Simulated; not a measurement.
Input

```yaml
crystal:
  lattice:
    - [2.5027585161, 0.0, 0.0]
    - [0.0, 2.5027585161, 0.0]
    - [0.0, 0.0, 2.5027585161]
  atoms:
    - { symbol: V, position: [0.0, 0.0, 0.0] }
hamiltonian:
  xc: rpbe
  pseudopotentials:
    kind: paw
    paw:
      V: "pseudopotentials/V.paw"
basis:
  ecutwfc: 420
  fft_grid_basis: typed
kpoints:
  mp_grid: { grid: [14, 14, 14], shift: [0, 0, 0] }
magnetization:
  spin_polarized: false
scf:
  occupations: { method: fermi_dirac, width: 0.1 }
  lower_state_search: "off"
output:
  stress: true
```

and its output:

```
Engine: dft, aarch64-unknown-linux-gnu
Pseudopotentials: kind: paw
Pseudopotential: V, paw, valence charge 13, recommended cutoff 420 eV (normal) 
Functional definition: RPBE
  parameter kappa = 0.804
  parameter beta = 0.06672455060314922
  exchange = rpbe_x(kappa = kappa, mu = beta*pi^2/3)
  correlation = pbe_c(beta = beta)
Crystal: 1 atoms, lattice volume = 15.677 Å³
Basis set: ecut = 420 eV, 305 PW (Γ)
Bands: 11, of which v1, the nominal top of the filled ones, is band 7 counted from 1 (6 counted from 0)
Symmetry: 48 space group operations
Space group: Pm-3m (ITA 221), of the structure as read, at distance tolerance 2.5e-5 Å
k-points: 120 of 2744
Non-local potential: V, projectors of the file, l = 0: 3, l = 1: 2, l = 2: 3, l = 3: 1
PAW form: soft (Blöchl's): semilocal exchange-correlation on the pseudo side does not see the compensation charge
PAW frozen core: V, regenerated for the run's functional, and the local potential with it (the file was generated under x = pbe(κ = 0.804, μ = 0.2195149727645171), c = pbe(β = 0.06672455060314922))
PAW one-centre angular grid: V, 590 points (default); XC on 64 Gauss nodes
Initial density: superposition of atomic densities (neutral atoms: chi_scale 0, normalization atom), corrected by the library's trained network
Initial wavefunctions: pseudopotential atomic-orbital guess
Functional: x = rpbe, c = pbe(β = 0.06672455060314922)
SCF iter   1: F=—  HF=-2915.992399 eV  |F-HF|=—  |Δ(HF+E_count)|=         —  Δρ=5.99e-3  dr2=4.46e-3  ethr=1.77e-3  ⟨swp⟩=4.0  Hψ=6524  notcnv=0
SCF iter   2: F=—  HF=-2915.991714 eV  |F-HF|=—  |Δ(HF+E_count)|=   6.85e-4  Δρ=1.65e-3  dr2=2.65e-4  ethr=3.43e-5  ⟨swp⟩=2.6  Hψ=2873  notcnv=0
SCF iter   3: F=—  HF=-2915.991759 eV  |F-HF|=—  |Δ(HF+E_count)|=   4.49e-5  Δρ=5.19e-4  dr2=1.48e-5  ethr=2.04e-6  ⟨swp⟩=2.0  Hψ=1550  notcnv=0
SCF iter   4: F=—  HF=-2915.991765 eV  |F-HF|=—  |Δ(HF+E_count)|=   5.98e-6  Δρ=8.06e-5  dr2=6.99e-7  ethr=1.14e-7  ⟨swp⟩=2.0  Hψ=1666  notcnv=0
iter 5 did not close the SCF: its close was put off for the readings that it lacked (scf_convergence_deferred on its scf_iter line)
SCF iter   5: F=-2915.991765 eV  HF=-2915.991765 eV  |F-HF|=9.05e-9  |Δ(HF+E_count)|=   2.19e-7  Δρ=1.29e-5  dr2=1.72e-8  ethr=5.37e-9  ⟨swp⟩=2.2  Hψ=1739  notcnv=0
SCF iter   6: F=-2915.991765 eV  HF=-2915.991765 eV  |F-HF|=2.24e-10  |Δ(HF+E_count)|=  1.77e-10  Δρ=1.69e-6  dr2=3.33e-10  ethr=1.33e-10  ⟨swp⟩=2.0  Hψ=3943  notcnv=0
SCF 1 converged in 6 iterations: F = -2915.991765 eV  dr2 = 3.33e-10
SCF converged after 6 iterations
Free energy (F): -2915.991765 eV
Harris-Foulkes:  -2915.991765 eV  (|F-HF|=2.24e-10)
Internal energy: -2915.932345 eV  (E = F + TS)
E sigma→0 (E₀):  -2915.962055 eV
Entropy (-TS):   -0.059420 eV (-59.420 meV/atom)
Fermi energy:    14.084534 eV
--- Per-component energies (eV) ---
  E_band       = -178.468053
  E_kinetic    = 335.037210
  E_local      = -1052.717462  (includes V_loc(G=0)·N_el)
  E_nonlocal   = -44.360103
  E_hartree    = 473.305873
  E_xc         = -129.496450
  E_vxc        = -163.767553  (∫ρ·V_xc dr)
  E_paw        = -1118.236465  (= ΣΔE_a)
  E_vpaw       = -199.271378  (= ΣTr[D̂ρ^β])
  E_aug_tail   = 0.000280  (compensation charges beyond the density's cutoff)
  E_ewald      = -1379.413377
  E_core_change = -0.051851  (= ΣΔE_core)
  E_smearing   = -0.059420  (= −TS)
  E_closure    = 0.000000  (closes the sum)
  Σ components = -2915.991765   (vs F -2915.991765, Δ=0.00e0)
--- Stress (GPa, compression-positive) ---
       -4.099283       0.000000       0.000000
        0.000000      -4.099283       0.000000
        0.000000       0.000000      -4.099283
  P = ⅓ Tr σ = -4.0993 GPa (-40.993 kbar)
```

Time and hardware: the RPBE equation of state behind this took 0.85 s (wall time) on 2 threads (processor not recorded). The program was a development build.
